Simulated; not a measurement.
**EuO: O vacancy + O interstitial**

All numbers are calculated (PBE, collinear spin, no spin-orbit coupling; PAW set soft_2, 420 eV, k-mesh 4×4×4), not measured.

The relaxed host crystal (no gap at this level of theory):

```
Eu O
1.0
     0.00000    2.53063    2.53063
     2.53063    0.00000    2.53063
     2.53063    2.53063    0.00000
Eu O
1 1
Direct
  0.50000 0.50000 0.50000
  0.00000 0.00000 0.00000
```

Supercell of 16 atoms, rows of the matrix [[0,-2,2],[0,0,2],[-2,0,2]] times the cell vectors; O vacancy at (0.000, 0.000, 0.000); O interstitial at (0.250, -0.750, 1.250) in fractions of the cell above. Atoms are relaxed at the host's cell, from a start shaken by 0.04 Å near the defect.

Distances from the empty O site (Å), by shell of the perfect crystal:

| shell | perfect crystal | relaxed, charge 0 |
| --- | --- | --- |
| 6 Eu | 2.53 | 2.57 (2.56 to 2.58) |

| charge | moment of the cell (μB) | gap of the cell on the mesh (eV) |
| --- | --- | --- |
| 0 | 55.91 | 0.00 |

At charge 0 the unpaired electrons sit on atoms with moments (μB): 8 Eu of 6.33 to 6.41.

Formation energy of the neutral defect: 3.83 eV; no atoms are exchanged with the outside, so it hangs on no chemical potential.

Relaxed cell at charge 0:

```
EuO V_O+O_i charge 0
1.0
     0.0000    5.0613   -5.0613
     5.0613    5.0613    0.0000
     5.0613    0.0000   -5.0613
Eu O
8 8
Direct
  0.2546 0.7478 0.2455
  0.2546 0.2519 0.2455
  0.7499 0.7471 0.2557
  0.7507 0.2518 0.2455
  0.2579 0.7441 0.7536
  0.2531 0.2502 0.7463
  0.7469 0.7441 0.7536
  0.7469 0.2551 0.7536
  0.9502 0.5147 0.5201
  0.5175 0.9475 0.5201
  0.5175 0.5147 0.5202
  0.0015 0.9987 0.9996
  0.0015 0.5000 0.9996
  0.5027 0.9987 0.9996
  0.5201 0.5174 0.9449
  0.3796 0.3767 0.3668
```

Caveats: 4f shell without a U, which puts 4f levels too near the Fermi level; open f or d shells may hold a state above the lowest; small supercell, so energies and levels can be off by tenths of an eV; one random start near the defect, so other minima are possible.

Wall time of the runs, where recorded: PBE cell relaxation (2 atoms), 6 s; PBE single point (16 atoms), 14 s; PBE relaxation (16 atoms), 13 min. They ran on 8 threads of Arm Neoverse V1. Launch command: `dft run input.yaml --threads 8 --pin off --max-ram 14336MiB --backend cpu --events-out ev --progress --plain --runs-dir out`. Each time covers all that its run computed. The machines were shared with other jobs. The program was a development build.
